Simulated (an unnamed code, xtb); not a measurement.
**Ligand exchange: C4H10O + C2H7AlS → C4H10S + C2H7AlO**

Species: C4H10O (tert-butanol) `CC(C)(C)O`, singlet; C2H7AlS `C[CH2][AlH][SH]`, singlet; C4H10S (2-methyl-2-propanethiol) `CC(C)(C)S`, singlet; C2H7AlO `C[CH2][AlH][OH]`, singlet. The partners trade OH for SH: C–OH and Al–SH bonds give way to C–SH and Al–OH.

Shapes, held fixed at every level: PBE0-D4/def2-TZVP. Flexible molecules stand in one conformer, not always the lowest. Programs: unnamed code, xtb 6.7.1. Electronic energies: no zero-point or thermal term.

(1) Estimate ΔE of this reaction.

## Answers

(1) The highest level, CCSD(T)/CBS estimate, gives ΔE = -39.5 kJ/mol; the levels span -85.7 to -27.3. The column of differences is taken from that level and isn't an error. No measured value is set beside it here. The CBS estimate extrapolates MP2 from def2-TZVPP and def2-QZVPP and adds CCSD(T) − MP2 in the triple-zeta set, cores frozen. Core time is wall time times threads, on shared x86 and Arm servers, and rough.

```csv
level,kind,ΔE (kJ/mol),less CCSD(T)/CBS estimate,core time (sum over the molecules)
GFN2-xTB,semi-empirical,-85.7,-46.2,–
PBE-D4/def2-TZVPP,GGA,-30.7,+8.8,52 s
r2SCAN-D4/def2-TZVPP,meta-GGA,-31.6,+7.9,88 s
PBE0-D4/def2-TZVPP,global hybrid,-29.1,+10.4,62 s
MP2/def2-SVP,perturbation theory,-36.7,+2.8,–
CCSD(T)/def2-SVP,coupled cluster or CI,-27.3,+12.2,1.8 min
CCSD/def2-TZVPP,coupled cluster or CI,-36.4,+3.1,–
CCSD(T)/CBS estimate,coupled cluster or CI,-39.5,0.0,36 min
```

Time and hardware: 40 of the runs behind this, on 1 to 4 threads of various AMD EPYC, Arm Neoverse and Intel Xeon processors (where recorded). Of these: PBE0-D4/def2-TZVP vibrational analysis in the unnamed code (3 runs, 11 to 15 atoms), 1.8 to 6.4 min each on 2 to 4 threads. Some hosts were shared, so the times are rough. The unnamed code was a development build.
